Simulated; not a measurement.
## Energy ranking of MgCd2Te3 structures

Method: DFT PBE, scalar-relativistic, plane waves, PAW. Settings: cutoff 420 eV, Γ-centred meshes spaced at most about 0.3 Å⁻¹, and about 0.25 Å⁻¹ or finer for metals (2π included), Gaussian smearing. No spin polarisation.

The zero of energy is the elements' standard structures at the same level; no fitted shifts are applied.

All energies are static (0 K, no zero-point motion). Larger cells and other orderings weren't all tried, so the list isn't exhaustive. The k mesh leaves some 4 meV/atom of noise in the energy of each metallic cell. Spin–orbit coupling, which can matter for Te, is left out. Kohn–Sham gaps at this level usually fall short of measured ones. The missing spin–orbit coupling can work the other way here. The reference form of Te is held partly by dispersion forces, which this level lacks.

Invented guesses were relaxed alike, and ends that match in structure were merged. ΔE counts from the first row. Coordination counts Te atoms around Cd and Mg (those within 1.25 times the shortest such distance or 1.15 times the sum of covalent radii, 1.27 where that leaves under three; the shortest distance is added where it exceeds 1.18 times the sum of covalent radii). The ends were matched against large subsets of the Crystallography Open Database and the Materials Project, so a missing match doesn't prove that a structure is unreported.

| # | reached from | type and space group | atoms | Å³/atom | coordination | ΔE (meV/atom) | gap on mesh (eV) | in databases |
| --- | --- | --- | --- | --- | --- | --- | --- | --- |
| 1 | a cell proposed by chemical analogy | I-4m2 (No. 119) | 6 | 35.6 | Mg 4, Cd 4 | 0 | 1.10 | no match |
| 2 | Mg and Cd ordered on zinc blende sites | P3m1 (No. 156) | 6 | 35.6 | Mg 4, Cd 4 | 1 | 0.99 | no match |
| 3 | Li2HfO3 type (C2/m), changed on relaxing | Cmmm (No. 65) | 6 | 31.4 | Mg 6, Cd 5 | 153 | 0.00 | no match |
| 4 | Mg and Cd ordered on nickel arsenide sites | P-6m2 (No. 187) | 12 | 28.3 | Mg 6, Cd 6 | 155 | 0.00 | no match |
| 5 | Mg and Cd ordered on nickel arsenide sites | P-3m1 (No. 164) | 12 | 28.3 | Mg 6, Cd 6 | 158 | 0.00 | no match |
| 6 | Mg and Cd ordered on nickel arsenide sites | P6_3/mmc (No. 194) | 12 | 28.3 | Mg 6, Cd 6 | 159 | 0.00 | no match |
| 7 | Mg and Cd ordered on nickel arsenide sites | R-3c (No. 167) | 12 | 28.4 | Mg 6, Cd 6 | 161 | 0.00 | no match |
| 8 | YCo3Ni2 type (P6/mmm) | P6/mmm (No. 191) | 6 | 32.0 | Mg 12 from 4.2 Å, Cd 6 | 824 | 0.00 | no match |

The first two are tied within the noise. The first: Space group I-4m2 (No. 119), tetragonal, a = 4.661 Å, c = 19.682 Å. Mg has 4 Te at 2.82 Å; around Cd lie 4 Te at 2.86–2.87 Å; Te on a site of symmetry 2mm is surrounded by 2 Mg at 2.82 Å and 2 Cd at 2.87 Å; Te on a site of symmetry -4m2 has 4 Cd at 2.86 Å. Its energy over the elements is −0.602 eV/atom. It lies below the elements, which doesn't yet make it stable against other compounds or structures. An observed structure of this formula, if there is one, may be missing.

Space group I-4m2 (No. 119). a = 4.661 Å, b = 4.661 Å, c = 19.682 Å, α = 90.00°, β = 90.00°, γ = 90.00°
```
atom  site  symmetry       x       y       z
  Mg    2a      -4m2  0.0000  0.0000  0.0000
  Cd    4e      2mm.  0.0000  0.0000  0.3344
  Te    4f      2mm.  0.0000  0.5000  0.4192
  Te    2d      -4m2  0.5000  0.0000  0.2500
```

The second: Space group P3m1 (No. 156), trigonal, a = 4.659 Å, c = 11.379 Å. Mg has 4 Te at 2.82–2.83 Å; Cd on its first site is surrounded by 4 Te at 2.86–2.87 Å; Cd on its second site is surrounded by 4 Te at 2.86 Å; around Te on its first site lie 3 Mg at 2.83 Å and 1 Cd at 2.87 Å; 2 more sites not described. Counting Te atoms around Cd and Mg, the first and the second both have Mg 4, Cd 4. Shaken at random and relaxed again, row 2 came back. Cells without such a test can be saddle points.
